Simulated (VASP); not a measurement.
HgS, 2 atoms in the cell. It takes space group P-6m2 (No. 187, hexagonal). The conventional cell has a = 3.646 Å, b = 3.646 Å, c = 5.865 Å, α = 90.00°, β = 90.00°, γ = 120.00°. Hg (site symmetry -6m2) has 6 S at 3.61 Å and 6 Hg at 3.65 Å as nearest neighbours. Around S (site symmetry -6m2) lie 6 Hg at 3.61 Å and 6 S at 3.65 Å. The cell was built by a generator and needn't be a form met in nature.

```yaml
Program: VASP 6.6.1
Task: optical spectrum
Functional: PBE
Potentials_or_basis: VASP PAW PBE potentials, release 64 (Hg, S)
Cutoff: 520 eV
k_mesh: 8 × 8 × 5
Occupations: gaussian, width 0.02 eV
Spin: no spin polarisation
Further_INCAR_settings: ALGO = Normal; EDIFF = 1e-06; NBANDS = 41
```

Potentials or basis: VASP PAW PBE potentials, release 64 (Hg, S).

Command:

```bash
$ cat potpaw_PBE.64/Hg/POTCAR potpaw_PBE.64/S/POTCAR > POTCAR
$ mpirun -np 1 vasp_std > vasp.out
```

Hardware: 1 thread of Intel(R) Xeon(R) 6975P-C (Granite Rapids), with other jobs on the host.

**Question.** How long does it take, and how much memory?

**Answer.** It took 35 s on 1 thread of Intel(R) Xeon(R) 6975P-C (Granite Rapids), on a shared host, peak memory 0.26 GiB. Counts: scf iterations 15, k points 30.
